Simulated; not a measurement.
**Structures of Ca3Nb: which is lowest?**

Plane-wave DFT with scalar-relativistic PAW potentials, cutoff 420 eV, Γ-centred meshes chosen by cell and gap, Gaussian smearing with energies taken to zero width. Every cell was relaxed (cell and atoms) in a run of its own, within the symmetry of its start. Functional: PBE.

Relaxed structures (starts from databases or built by putting these elements on another compound's sites):
A. Pm-3n, 8 atoms in the computed cell, a = 6.335 Å; sites (symmetry × multiplicity) Ca -4m.2 × 6, Nb m-3. × 2; start: built
B. Pm-3m, 4 atoms in the computed cell, a = 4.996 Å; sites (symmetry × multiplicity) Ca 4/mm.m × 3, Nb m-3m × 1; start: built
C. P6_3/mmc, 8 atoms in the computed cell, a = 7.198 Å, c = 5.601 Å; sites (symmetry × multiplicity) Ca mm2 × 6, Nb -6m2 × 2; start: built

Question: Rank them by energy. Could pressure change the order?

Answer:
| structure | group | E − E(lowest) (meV/atom) | V (Å³/atom) | gap on mesh (eV) |
| --- | --- | --- | --- | --- |
| C | P6_3/mmc | 0.0 | 31.41 | 0.00 |
| B | Pm-3m | 51 | 31.17 | 0.00 |
| A | Pm-3n | 74 | 31.78 | 0.00 |

C is lowest, 51 meV/atom under B. The two lowest differ in volume by under 3 %, too little for a first-order estimate of what pressure does to that pair (other pairs aren't weighed here); with rigid cells even 3 % in favour of the higher one would need about 9 GPa. Other structures may lie lower than all of these, and vibrations aren't counted.

Timing: 3 timed runs behind this (PBE cell relaxation; inputs of 4 to 8 atoms) needed 31 to 69 s of wall time each, on one thread of Intel Xeon 6975P-C (Granite Rapids). Launch command: `dft run input.yaml --threads 1 --pin off --max-ram 2560MiB --backend cpu --events-out ev --progress --plain --runs-dir out`. The hosts were shared, so the times are rough. The program was a development build.
